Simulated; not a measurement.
Energy, volume and coordination in Be2CdO3

Method: DFT PBE, scalar-relativistic, plane waves, PAW. All cells share a 420 eV cutoff and Γ-centred k meshes spaced at most about 0.3 Å⁻¹ (about 0.25 or finer for metals, 2π included). No spin polarisation.

All energies are static (0 K, no zero-point motion). Rows are sorted by volume; energies count from the lowest form computed. Coordination counts O atoms around Be and Cd (those within 1.25 times the shortest such distance or 1.15 times the sum of covalent radii, 1.27 where that leaves under three; a plus sign parts nearer from farther groups; the shortest distance is added where it exceeds 1.18 times the sum of covalent radii). The table shows 7 of 8 forms computed.

```tsv
row	form	source	atoms	coordination	V (Å³/atom)	gap on mesh (eV)	ΔE (meV/atom)
1	Cmc2_1	invented	12	Be 4, Cd 4+1	9.3	2.00	0
2	Cmmm	invented	6	Be 2+2, Cd 4	9.6	0	375
3	P3m1	invented	6	Be 1+3, Cd 4	9.7	0.77	251
4	Cmcm	invented	12	Be 4, Cd 2+6	9.9	1.57	283
5	P6/mmm	invented	6	Be 3, Cd 12 from 3.0 Å	12.1	0	510
6	P4/mmm	invented	6	Be 4, Cd 4	13.8	0	?
7	R-3m	invented	6	Be 3, Cd 6	15.1	0	542
```

The cell of row 6:

```xyz
6
Lattice="3.2960 0.0000 0.0000 0.0000 3.2960 0.0000 0.0000 0.0000 7.5947" Properties=species:S:1:pos:R:3 pbc="T T T"
Be    0.0000    1.6480    0.0000
Be    1.6480    0.0000    0.0000
Cd    0.0000    0.0000    3.7973
O     1.6480    1.6480    0.0000
O     0.0000    0.0000    0.0000
O     1.6480    1.6480    3.7973
```

**Question.** How far above the lowest form does the open row lie?

**Answer.** 0.46 eV/atom, which puts it above row 2 and below row 5. Counting O atoms around Be and Cd, row 6 has Be 4, Cd 4 and the lowest form (row 1) has Be 4, Cd 4+1.

An observed structure of this formula, if there is one, may be missing.

No dispersion correction is applied, so the spacing and binding between layers, chains or molecules are poorly described (P4/mmm, P6/mmm), and this can change margins and order among such cells. Kohn–Sham gaps at this level usually fall short of measured ones. The zero gap of P4/mmm, P6/mmm may come from the functional, which often closes small gaps. Cells relaxed within their symmetry can be saddle points. Some types were kept out of the candidates beforehand, so the set may lack a known form.
